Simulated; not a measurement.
A crystal relaxed with r2SCAN has space group R-3m:H (No. 166) and a = 4.015 Å, c = 19.552 Å.

```tsv
atom	site	x	y	z
Xx	3a	0.0000	0.0000	0.0000
Br	3b	0.6667	0.3333	0.8333
Ag	6c	0.3333	0.6667	0.9203
```

The r2SCAN gap is direct at Γ: 1.32 eV. PBE gives a direct gap of 0.74 eV at Γ. Meshes: r2SCAN 8×8×8, PBE 8×8×8.

Task: Which element is Xx?
A. I
B. F
C. H
D. Cl

Result: D. Xx is Cl: an ordered 4-atom cell of Ag2BrCl on the rocksalt lattice (R-3m). Cl has 6 Ag at 2.79 Å; Br has 6 Ag at 2.87 Å; Ag has 3 Cl at 2.79 Å and 3 Br at 2.87 Å.

Values at 0 K without nuclear motion; spin polarisation is off, and the phase may be a hypothetical one.

Spin-orbit coupling is left out.

Timing: 4 timed runs behind this (inputs of 4 atoms) took 25 s to 1.9 min of wall time each, on 2 threads (processor not recorded). The program was a development build.
